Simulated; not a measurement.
Theory: DFT PBE, scalar-relativistic, plane waves, PAW. Settings: cutoff 420 eV, Γ-centred meshes spaced at most about 0.3 Å⁻¹, and about 0.25 Å⁻¹ or finer for metals (2π included), Gaussian smearing. No spin polarisation.

These are static total energies at zero pressure.

Two relaxed structures of Si₃As₂:

A.

```
Si As
1.0
     2.99954    0.00000    0.00000
     0.00000    6.69142    0.00000
     0.00000    0.00000    8.10204
Si As
3 2
Direct
  0.00000 0.22166 0.50000
  0.00000 0.77834 0.50000
  0.50000 0.50000 0.50000
  0.00000 0.00000 0.73098
  0.00000 0.00000 0.26902
```

B.

```
Si As
1.0
     3.60364    0.00000    0.00000
    -1.80182    3.12084    0.00000
     0.00000    0.00000    7.92246
Si As
3 2
Cartesian
  0.0000 2.0806 4.6576
  1.8018 1.0403 3.2648
  0.0000 0.0000 0.0000
  0.0000 2.0806 1.5111
  1.8018 1.0403 6.4114
```

Question: Which form is favoured at zero pressure, and by what margin per atom?

Answer: B is lower, by 170 meV/atom. A has space group Pmmm (No. 47), 32.5 Å³/atom and no gap on its mesh; B has space group P-3m1 (No. 164), 17.8 Å³/atom and no gap. Counting As atoms around Si (those within 1.25 times the shortest such distance or 1.15 times the sum of covalent radii; a plus sign parts nearer from farther groups; the shortest distance is added where it is long for a bond; a slash parts the counts of unlike sites), A has Si 2/8 from 4.1 Å and B has Si 3+1 from 2.7 Å/6. A holds Si–Si chains (shortest 2.39 Å); B holds Si–Si nets (shortest 2.50 Å). Even the lower one lies +0.28 eV/atom against the reference forms of the elements (uncorrected), so neither is stable at this level. In A, around Si on a site of symmetry m2m lie 2 As at 2.39 Å, 2 Si at 2.39 Å and 3 Si at 2.97–3.00 Å; Si on a site of symmetry mmm is surrounded by 4 Si at 2.39 Å and 2 Si at 3.00 Å; As has 2 Si at 2.39 Å. In B, around Si on a site of symmetry 3m lie 3 Si at 2.50 Å, 3 As at 2.72 Å and 1 As at 3.15 Å; around Si on a site of symmetry -3m lie 6 As at 2.57 Å; around As lie 6 Si at 2.57–2.72 Å. Both come from invented guesses. Shaken at random and relaxed again, B falls into a cell with space group R-3m (No. 166), 185 meV/atom lower and the lowest form computed, so it is a saddle point or a shallow minimum.

Weakly bound directions are ill-defined at this level, which has no dispersion term (Pmmm), and this can change margins and order among such cells. Cells without such a test can be saddle points. Some candidate types were left out of the draw beforehand, so a known form may be missing.

B's advantage over A probably comes from making fuller use of the valence electrons. A has Si–Si and Si–As contacts of normal single-bond length, but As has only two Si neighbours where it usually forms three bonds, and the central Si of the chain has its four Si neighbours in a plane rather than a tetrahedron. B instead spreads its bonding over more, longer contacts. Six Si–As contacts at 2.57 Å around one Si suggest delocalised, multicentre bonding, in keeping with the absence of a gap. The missing dispersion attraction would probably favour the denser B further.

Neither form has the tetrahedral Si and three-bonded As typical of known silicon arsenides, a pattern that could satisfy the octet rule at this composition too. The high energies therefore reflect unfavourable bonding in these frameworks at least as much as the composition itself. B's preference holds only against A, since the R-3m cell lies lower still, though the drop of 185 meV/atom is not enough to bring it below the elements.
